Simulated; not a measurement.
A trial structure of NbP2 was built thus: random cell by space group and Wyckoff sites (P6/mmm, No. 191). Its size is a rough estimate.

```cif
data_structure
_symmetry_space_group_name_H-M 'P6/mmm'
_symmetry_Int_Tables_number 191
_cell_length_a 4.6771
_cell_length_b 4.6771
_cell_length_c 2.7515
_cell_angle_alpha 90.000
_cell_angle_beta 90.000
_cell_angle_gamma 120.000
_cell_volume 52.13
loop_
_atom_site_label
_atom_site_type_symbol
_atom_site_symmetry_multiplicity
_atom_site_Wyckoff_symbol
_atom_site_fract_x
_atom_site_fract_y
_atom_site_fract_z
_atom_site_occupancy
Nb1 Nb 1 a 0.00000 0.00000 0.00000 1
P1 P 2 c 0.33333 0.66667 0.00000 1
```

Computed with an electronic-structure code, DFT PBE, scalar-relativistic, plane waves, PAW. Cutoff 420 eV, Gaussian smearing, Γ-centred meshes. Cell and atoms relax first on a coarse mesh and then on a finer one. In between, the cell is made exact in the group found at 0.06 Å. In metals the finer mesh still leaves noise of several meV/atom or more. The steps can't lower the symmetry of their start. No spin polarisation in the relaxation; trial moments died out in a coarse test.

A guess keeps its type if space group and coordination stay and the shape of the cell changes little (axis ratios within about 15 %, angles within 6°); the volume may change.

Problem. Does this structure survive the relaxation?

Solution. It keeps its type. The symmetry stays P6/mmm (No. 191). The volume per atom shrinks by 9.4 %, from 17.4 to 15.7 Å³. The shortest distance goes from 2.70 Å (Nb–P and P–P) to 2.56 Å (Nb–Nb and P–P). The ratio c/a of the conventional cell changes by a factor of 0.94. Counting neighbours within 15 % of an atom's shortest distance, the start has Nb 8, P 8 and the end Nb 8, P 8.

Formation energies are uncorrected and refer to the elements' standard structures at the same level. The references include black phosphorus.

Problem. At what energy does it end?

Solution. 0.00 eV/atom. The formation energy is too near zero to say whether this cell lies below the elements.

The last run used a 12×12×18 mesh (in the run's order of axes) for its 3-atom cell and Gaussian smearing of 0.10 eV. For metals, differences of a few meV/atom aren't resolved. The reference form of P is held partly by dispersion forces, which this level lacks. A structure relaxed within its symmetry needn't be a true minimum.

Wall times with 3 atoms in the input, where recorded: PBE single point (2 runs), 0.81 to 2.7 s each; PBE cell relaxation (2 runs), 6.8 to 24 s each. They ran on one thread of AMD EPYC 9R14 (Zen 4). Launch command: `dft run input.yaml --threads 1 --pin off --max-ram 2560MiB --backend cpu --events-out ev --progress --plain --runs-dir out`. This isn't a like-for-like benchmark. The hosts were shared with other jobs. The program was a development build.
